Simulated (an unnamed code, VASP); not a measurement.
**B31N31O (V_B-O_N) in two plane-wave programs**

One calculation is typed for both programs; each brings its own data sets. How far apart do they land? The cell is taken from a series of runs on this material, whose earlier steps may have relaxed, scaled, displaced or heated it; both programs get it as it stands.

Calculated with the unnamed code; plane waves, with VASP 6.6.1 beside it; PBE0.

**1. Set-up**

The cell holds 63 atoms: 31 B, 31 N and 1 O. Cell: a = 7.249 Å, b = 7.249 Å, c = 7.249 Å, α = 90.0°, β = 90.0°, γ = 90.0°. It derives from BN (BN (F-43m)). Nearest the centre at fractional (0.438, 0.438, 0.438): O63 at 0.96 Å, B8 at 1.99 Å, B11 at 2.00 Å, B18 at 2.00 Å, N45 at 2.10 Å, N52 at 2.11 Å, N55 at 2.11 Å, B15 at 2.65 Å.

Coordinates:

```cif
data_structure
_symmetry_space_group_name_H-M 'P 1'
_symmetry_Int_Tables_number 1
_cell_length_a 7.2493
_cell_length_b 7.2493
_cell_length_c 7.2493
_cell_angle_alpha 90.000
_cell_angle_beta 90.000
_cell_angle_gamma 90.000
_cell_volume 380.97
loop_
_atom_site_label
_atom_site_type_symbol
_atom_site_fract_x
_atom_site_fract_y
_atom_site_fract_z
_atom_site_occupancy
B1 B 0.00042 0.00000 0.99898 1
B2 B 0.99948 0.24985 0.24884 1
B3 B 0.25027 0.99906 0.24884 1
B4 B 0.25027 0.24986 0.99805 1
B5 B 0.00059 0.00017 0.49860 1
B6 B 0.00100 0.25014 0.74910 1
B7 B 0.25055 0.00058 0.74909 1
B8 B 0.24820 0.24779 0.49702 1
B9 B 0.00059 0.49962 0.99915 1
B10 B 0.00101 0.75011 0.24912 1
B11 B 0.24821 0.49805 0.24677 1
B12 B 0.25054 0.75012 0.99956 1
B13 B 0.00067 0.50029 0.49927 1
B14 B 0.00073 0.75029 0.74927 1
B15 B 0.25316 0.49942 0.74744 1
B16 B 0.25317 0.74846 0.49839 1
B17 B 0.50003 0.00017 0.99915 1
B18 B 0.49847 0.24778 0.24676 1
B19 B 0.75053 0.00059 0.24911 1
B20 B 0.75054 0.25013 0.99956 1
B21 B 0.50071 0.00025 0.49927 1
B22 B 0.49982 0.25273 0.74746 1
B23 B 0.75069 0.00031 0.74927 1
B24 B 0.74888 0.25274 0.49838 1
B25 B 0.50071 0.50029 0.99923 1
B26 B 0.49981 0.74849 0.25170 1
B27 B 0.74890 0.49939 0.25170 1
B28 B 0.75070 0.75029 0.99928 1
B29 B 0.50100 0.75049 0.74947 1
B30 B 0.75092 0.50060 0.74949 1
B31 B 0.75093 0.75052 0.49960 1
N32 N 0.12441 0.12400 0.37387 1
N33 N 0.12441 0.37488 0.12298 1
N34 N 0.37530 0.12399 0.12298 1
N35 N 0.12578 0.12537 0.87394 1
N36 N 0.12749 0.37528 0.62204 1
N37 N 0.37569 0.12707 0.62204 1
N38 N 0.37574 0.37533 0.87390 1
N39 N 0.12750 0.62306 0.37426 1
N40 N 0.12578 0.87496 0.12434 1
N41 N 0.37569 0.62306 0.12605 1
N42 N 0.37574 0.87492 0.37431 1
N43 N 0.12537 0.62581 0.87493 1
N44 N 0.12537 0.87595 0.62480 1
N45 N 0.36715 0.63690 0.63589 1
N46 N 0.37583 0.87689 0.87586 1
N47 N 0.62347 0.12708 0.37426 1
N48 N 0.62348 0.37527 0.12605 1
N49 N 0.87537 0.12536 0.12434 1
N50 N 0.87534 0.37533 0.37431 1
N51 N 0.62622 0.12495 0.87493 1
N52 N 0.63734 0.36670 0.63593 1
N53 N 0.87636 0.12496 0.62480 1
N54 N 0.87731 0.37543 0.87587 1
N55 N 0.63738 0.63697 0.36565 1
N56 N 0.62622 0.87595 0.12393 1
N57 N 0.87636 0.62581 0.12394 1
N58 N 0.87730 0.87689 0.37441 1
N59 N 0.62591 0.62550 0.87490 1
N60 N 0.62591 0.87592 0.62448 1
N61 N 0.87634 0.62550 0.62449 1
N62 N 0.87588 0.87547 0.87445 1
O63 O 0.36165 0.36123 0.36019 1
```

**2. The unnamed code: single point, PBE0**

The unnamed code runs on its default PAW (the set named soft_2) files.

With cell and atoms fixed, the geometry can't cause a difference; cores, projectors, grids and the points listed under the comparison can.

File input.yaml:

```yaml
crystal:
  lattice:
    - [7.24933471, 0.0, 0.0]
    - [0.0, 0.0, -7.24933471]
    - [0.0, 7.24933471, 0.0]
  atoms:
    - { symbol: B, position: [0.00041870131, 4.5215e-06, -0.00101645381] }
    - { symbol: B, position: [-0.00051868246, 0.24985119817, 0.24883582033] }
    - { symbol: B, position: [0.25026884084, -0.00093750387, 0.24883591797] }
    - { symbol: B, position: [0.25026744234, 0.24985611759, -0.0019549614] }
    - { symbol: "N", position: [0.12441227861, 0.12399736498, 0.37386822961] }
    - { symbol: "N", position: [0.12441182542, 0.3748843316, 0.12297528451] }
    - { symbol: "N", position: [0.37529782528, 0.12399261483, 0.12297517994] }
    - { symbol: O, position: [0.36165199663, 0.361229648, 0.36019077933] }
    - { symbol: B, position: [0.00058530689, 0.00017442608, 0.49860445985] }
    - { symbol: B, position: [0.00100026137, 0.25013817176, 0.74909869469] }
    - { symbol: B, position: [0.25054540705, 0.0005842273, 0.74909497554] }
    - { symbol: B, position: [0.24819958422, 0.24779150028, 0.49702346373] }
    - { symbol: "N", position: [0.12577850569, 0.12536559723, 0.87393799356] }
    - { symbol: "N", position: [0.12749136705, 0.37527582408, 0.62203642367] }
    - { symbol: "N", position: [0.37568957865, 0.12707485079, 0.62203998919] }
    - { symbol: "N", position: [0.37574287864, 0.37532995039, 0.87390465235] }
    - { symbol: B, position: [0.00059167401, 0.49961695565, -0.00084712899] }
    - { symbol: B, position: [0.00100664631, 0.75011435214, 0.24911676462] }
    - { symbol: B, position: [0.24820516472, 0.49804572456, 0.24676906466] }
    - { symbol: B, position: [0.25054386783, 0.75011805503, -0.00044043144] }
    - { symbol: "N", position: [0.12749543391, 0.62305559552, 0.3742582151] }
    - { symbol: "N", position: [0.12577647264, 0.87495586196, 0.12434142031] }
    - { symbol: "N", position: [0.37568660734, 0.62306137976, 0.12605166897] }
    - { symbol: "N", position: [0.37574439186, 0.87492428028, 0.3743073923] }
    - { symbol: B, position: [0.00067112327, 0.50029107202, 0.49927179553] }
    - { symbol: B, position: [0.00072877706, 0.75028758805, 0.74927092749] }
    - { symbol: B, position: [0.25316205665, 0.49941967294, 0.74744409657] }
    - { symbol: B, position: [0.25316727909, 0.74845907744, 0.49839423502] }
    - { symbol: "N", position: [0.12536851088, 0.62581112867, 0.87492849674] }
    - { symbol: "N", position: [0.12537384518, 0.87594655798, 0.624795966] }
    - { symbol: "N", position: [0.36714597614, 0.63690358141, 0.63588976208] }
    - { symbol: "N", position: [0.37583357835, 0.87689069611, 0.87586448313] }
    - { symbol: B, position: [0.50002520242, 0.00017153849, -0.00085014642] }
    - { symbol: B, position: [0.49846946305, 0.24777687576, 0.24676101669] }
    - { symbol: B, position: [0.75053001832, 0.00058824656, 0.24911190575] }
    - { symbol: B, position: [0.75053556226, 0.25012820776, -0.0004350366] }
    - { symbol: "N", position: [0.62347345303, 0.12707588558, 0.37425681708] }
    - { symbol: "N", position: [0.62347605188, 0.37527053597, 0.12605384567] }
    - { symbol: "N", position: [0.8753736221, 0.12536193265, 0.12434132431] }
    - { symbol: "N", position: [0.87533785381, 0.37532911701, 0.3743123309] }
    - { symbol: B, position: [0.50070731071, 0.00025226983, 0.49927098869] }
    - { symbol: B, position: [0.49982069012, 0.25272801901, 0.7474639532] }
    - { symbol: B, position: [0.75069284539, 0.00031002218, 0.74926995696] }
    - { symbol: B, position: [0.74888267611, 0.25274006219, 0.49838370559] }
    - { symbol: "N", position: [0.62621736056, 0.12495249317, 0.87492869497] }
    - { symbol: "N", position: [0.6373410774, 0.36670456292, 0.63592675721] }
    - { symbol: "N", position: [0.87635558338, 0.12496349558, 0.62480145672] }
    - { symbol: "N", position: [0.8773064306, 0.37542596523, 0.87587069594] }
    - { symbol: B, position: [0.50070972137, 0.50029312152, -0.00077138662] }
    - { symbol: B, position: [0.49980511294, 0.74849319634, 0.25169674148] }
    - { symbol: B, position: [0.74890146657, 0.49938504055, 0.25170357356] }
    - { symbol: B, position: [0.75069791412, 0.7502868595, -0.0007156825] }
    - { symbol: "N", position: [0.6373781196, 0.63696671685, 0.36565180216] }
    - { symbol: "N", position: [0.62621887993, 0.87594579481, 0.12393404611] }
    - { symbol: "N", position: [0.87635698741, 0.62581346983, 0.12394262059] }
    - { symbol: "N", position: [0.87730416407, 0.87688917392, 0.37440775764] }
    - { symbol: B, position: [0.5009963909, 0.75049368218, 0.74947182901] }
    - { symbol: B, position: [0.75091983656, 0.50060069197, 0.74948890903] }
    - { symbol: B, position: [0.75093462996, 0.75051667254, 0.49959592009] }
    - { symbol: "N", position: [0.62591328627, 0.62550059234, 0.87490493187] }
    - { symbol: "N", position: [0.62591483129, 0.87592139491, 0.62448413055] }
    - { symbol: "N", position: [0.87633879794, 0.62550348482, 0.62448834567] }
    - { symbol: "N", position: [0.87588059174, 0.87547090931, 0.87445224389] }
  host:
    repeats: [2, 2, 2]
    atoms:
      - { symbol: B, position: [0.0, 0.0, 0.0] }
      - { symbol: B, position: [0.0, 0.5, 0.5] }
      # ... 6 more atoms of the perfect host
basis:
  ecutwfc: 420
  xc_grid: 2
hamiltonian:
  xc: pbe0
kpoints:
  mp_grid: { grid: [1, 1, 1] }
magnetization:
  spin_polarized: true
  initial_magnetization: 2
  spin_locking: { lock_magnetization: hard }
scf:
  occupations: { method: fermi_dirac, width: 0.01 }
  max_iter: 80
  n_extra_bands: 16
  lower_state_search: "off"
output:
  forces: true
checkpoint:
  read: "../exc.ground.q0_M2.run"
  write: "../exc0_q0_M2.ground.lm0.3.run"
  compress: false
  write_wavefunctions: false
  write_every: 100000
```

Command:

```console
$ dft run input.yaml --threads 4 --pin off --max-ram 11304MiB --backend cpu --events-out ev --progress --plain --runs-dir out
```

Numbers of over 12 decimals in the logs are rounded to 6 here.

Log:

```text
Warning: the band count 144 (scf.n_extra_bands) hosts the net moment |M| = 2.0000 μB (N_el = 254) but caps the reachable moment at 2·n_bands − N_el = 34.0000 μB, below the 191 bands that the automatic rule leaves for it — a moment growing past the seed, or the majority channel's smearing tail, pins there with fewer empty majority states than that count leaves; raise or omit scf.n_extra_bands unless the cap is intended
Warning: checkpoint.read: the run can stay near the saved state's solution: 63 site(s) moved relative to the saved geometry (max |Δs| = 1.343e-3 fractional); the SCF starts from the saved state under `checkpoint.density_extrapolation: transplant`, in force with no word given; its orbitals are not used off its sites. A run without `checkpoint.read` takes nothing of the state. A lower free energy from it at the same positions (and U, V and field ramp, if any), with starting moments typed, shows a solution that this start missed, and an equal or higher one rules none out (checkpoint.read, Limitations, in the input reference)
scf.n_extra_bands = 16 over 128 filled bands (N_el = 254.0): the run solves 144 bands
Engine: dft, aarch64-unknown-linux-gnu
Pseudopotentials: kind: paw
Pseudopotential: B, paw, valence charge 3, recommended cutoff 420 eV (normal), B.paw
Pseudopotential: N, paw, valence charge 5, recommended cutoff 420 eV (normal), N.paw
Pseudopotential: O, paw, valence charge 6, recommended cutoff 420 eV (normal), O.paw
Functional definition: PBE0
  parameter a = 0.25
  parameter kappa = 0.804
  parameter beta = 0.066725
  exchange = (1 - a)*pbe_x(kappa = kappa, mu = beta*pi^2/3) + a*exact_x
  correlation = pbe_c(beta = beta)
Crystal: 63 atoms, lattice volume = 380.973 Å³
Basis set: ecut = 420 eV, 7441 PW (Γ), exchange–correlation on 100×100×100 points (8 copies of the dense FFT grid, shifted against one another)
Bands: 144, of which v1, the nominal top of the filled ones, is band 127 counted from 1 (126 counted from 0)
Symmetry: 1 space group operations
Space group: P1 (ITA 1), of the structure as read, at distance tolerance 7.2e-5 Å
Magnetic group: BNS 1.1 (UNI 1), of the structure as read, at distance tolerance 7.2e-5 Å
k-points: 1
Non-local potential: B, projectors of the file, l = 0: 2, l = 1: 2, l = 2: 1
Non-local potential: N, projectors of the file, l = 0: 2, l = 1: 2, l = 2: 1
Non-local potential: O, projectors of the file, l = 0: 2, l = 1: 2, l = 2: 1
PAW form: soft (Blöchl's): semilocal exchange-correlation on the pseudo side does not see the compensation charge
PAW frozen core: B, regenerated for the run's functional, and the local potential with it (the file was generated under x = pbe(κ = 0.804, μ = 0.219515), c = pbe(β = 0.066725))
PAW frozen core: N, regenerated for the run's functional, and the local potential with it (the file was generated under x = pbe(κ = 0.804, μ = 0.219515), c = pbe(β = 0.066725))
PAW frozen core: O, regenerated for the run's functional, and the local potential with it (the file was generated under x = pbe(κ = 0.804, μ = 0.219515), c = pbe(β = 0.066725))
PAW one-centre angular grid: B, 110 points (default); XC on 64 Gauss nodes
PAW one-centre angular grid: N, 110 points (default); XC on 64 Gauss nodes
PAW one-centre angular grid: O, 110 points (default); XC on 64 Gauss nodes
Initial density: read from a saved state, or passed on in memory by an earlier SCF of this step, an earlier step, the calling program or the single point that the run made first, carried with its atoms to this geometry
Starting moments: Σ|m| = 2 μB on 63 of 63 sites; this step starts from the density that it was given
Initial wavefunctions: pseudopotential atomic-orbital guess
Functional: x = pbe(κ = 0.804, μ = 0.219515), c = pbe(β = 0.066725), warm-up for x = 0.75 pbe(κ = 0.804, μ = 0.219515) + 0.25 exact, c = pbe(β = 0.066725)
iter 1 solved again at ethr=9.30e-5 eV; its pass at ethr=1.00e-1 eV (dr2=2.36e-1 eV) is discarded
SCF iter   1: F=—  HF=-17371.659072 eV  |F-HF|=—  |Δ(HF+E_count)|=         —  Δρ=6.13e-3 (↑4.76e-3 ↓6.13e-3)  dr2=2.24e-1  dr2_m=1.61e-2  M=2.000 μB ∫|m|=2.245 μB  β_m=0.30  ethr=9.30e-5  ⟨swp⟩=20.0  Hψ=2094  notcnv=6
preconditioner: auto → none  [insulator: Δε(μ)=1.163 eV  Ē_g=14.631 eV  σ=0.010 eV  W_gap=1.00  n_scr=92 (ndim 8)  ℏωp=30.3 eV  f_vac=0.000  D(μ)=0.00/eV (n_scr^D=0)]
SCF iter   2: F=—  HF=-17371.613844 eV  |F-HF|=—  |Δ(HF+E_count)|=   4.52e-2  Δρ=3.63e-3 (↑3.38e-3 ↓3.63e-3)  dr2=6.62e-2  dr2_m=6.60e-3  M=2.000 μB ∫|m|=2.238 μB  β_m=0.42  ethr=8.82e-5  ⟨swp⟩=5.0  Hψ=653  notcnv=0  defer=6
SCF iter   3: F=—  HF=-17371.603893 eV  |F-HF|=—  |Δ(HF+E_count)|=   9.95e-3  Δρ=2.25e-3 (↑1.34e-3 ↓2.25e-3)  dr2=3.34e-2  dr2_m=3.73e-3  M=2.000 μB ∫|m|=2.228 μB  β_m=0.40  ethr=2.61e-5  ⟨swp⟩=6.0  Hψ=764  notcnv=0  defer=6
[...]
Free energy (F): -17379.896361 eV
Frozen-core exchange: fock
Harris-Foulkes:  -17379.896361 eV  (|F-HF|=4.07e-10)
Internal energy: -17379.896361 eV  (E = F + TS)
E sigma→0 (E₀):  -17379.896361 eV
Fermi energy:    11.345749 (↑ 12.867028, ↓ 11.345749) eV
--- Per-component energies (eV) ---
  E_band       = 233.382692
  E_kinetic    = 5919.087289
  E_local      = -5926.966866  (includes V_loc(G=0)·N_el)
  E_nonlocal   = 1768.108838
  E_hartree    = 1700.032229
  E_xc         = -2299.439667
  E_vxc        = -2858.819840  (∫ρ·V_xc dr)
  E_exx        = -729.567463  (= α·E_x^exact, valence–valence)
  E_paw        = -6499.041676  (= ΣΔE_a)
  E_vpaw       = -608.962604  (= ΣTr[D̂ρ^β])
  E_aug_tail   = 0.005678  (compensation charges beyond the density's cutoff)
  E_ewald      = -11311.028754
  E_core_change = -1.085968  (= ΣΔE_core)
  E_smearing   = -0.000000  (= −TS)
  E_closure    = -0.000001  (closes the sum)
  Σ components = -17379.896361   (vs F -17379.896361, Δ=-3.64e-12)
--- Forces (eV/Å), atoms counted from 1 ---
  atom   1  B      0.00477094     0.00459958    -0.00454613
  atom   2  B     -0.01396009     0.03506921    -0.03557282
  atom   3  B      0.03479548     0.03512726     0.01382886
  atom   4  B      0.03568593    -0.01451127    -0.03532393
  atom   5  N     -0.00742246    -0.07550828     0.00700832
  atom   6  N     -0.00727764    -0.00588492     0.07482885
  atom   7  N     -0.07472027    -0.00663876     0.00669525
  atom   8  O      0.03548958     0.03880383    -0.03553516
  atom   9  B      0.00366138     0.15063129    -0.00301042
  atom  10  B     -0.00967285    -0.01699380    -0.00195695
  atom  11  B      0.00254989    -0.01673939     0.00948810
  atom  12  B      0.00858491     0.12259835    -0.00651809
  atom  13  N     -0.01651392    -0.00328806     0.01622385
  atom  14  N     -0.00838190    -0.04125342     0.04115227
  atom  15  N     -0.04181735    -0.04217945     0.00814650
  atom  16  N     -0.03305640     0.02359676     0.03322828
  atom  17  B      0.00237772     0.00305095    -0.15128739
  atom  18  B     -0.01095534     0.00223669     0.01677494
  atom  19  B      0.00714694     0.00570207    -0.12192457
  atom  20  B      0.00242320    -0.00972249     0.01725699
  atom  21  N     -0.00890985    -0.04202749     0.04102699
  atom  22  N     -0.01592391    -0.01515244     0.00285922
  atom  23  N     -0.04133632    -0.00835137     0.04122400
  atom  24  N     -0.03347665    -0.03275034    -0.02315107
[...]
atom  56  N     -0.01087385    -0.07192807     0.01073339
  atom  57  B      0.05380913    -0.09058670     0.09161923
  atom  58  B     -0.09292808    -0.09189338    -0.05077965
  atom  59  B     -0.09412862     0.04819615     0.09322653
  atom  60  N      0.00022872     0.04103069    -0.00028862
  atom  61  N     -0.00028577    -0.00081602    -0.04188056
  atom  62  N      0.04185982    -0.00133164     0.00061683
  atom  63  N     -0.01238852    -0.01310657     0.01281771
  max |Σ_I F_I| component: 4.94e-5 eV/Å
--- Band table (eV) ---
  k-point 0 ↑: bands = [... 123 lower, 8.5651, 8.5662, 9.3902, 9.6149, 9.6157, 16.1118]
  k-point 0 ↓: bands = [... 123 lower, 9.1929, 9.1929, 9.8268, 12.8708, 12.8727, 16.1187]
  guard bands above this table: 15 of the run's 144 bands. The solve was not asked for them (output.publish_guard_bands: true or output.eigenvalues: true publishes all)
```

Run time: 46 s. Hardware: 4 threads of Arm Neoverse V1, shared host; peak memory 0.93 GiB.

In the SCF lines HF is the Harris–Foulkes energy and dr2 the Hartree energy of the density residual, in eV; the loop may stop once dr2 is under the threshold and the program's other checks hold. Hψ counts applications of the Hamiltonian.

(Continued in part 2 of 2.)

[Lines on the potential files, build, host, timing and source positions are cut from VASP's logs without a mark.]

[Logs are printed without paths, hosts, clocks, repeated set-up lines and the standing remarks that a program may print on its own settings, such as how far it seeks lower states.]

[Hosts, paths, dates, database ids (printed as entryN), source tags and the programs' standing remarks are cut or masked in the printed files.]

[VASP runs that did not converge can be left out without a line of their own.]
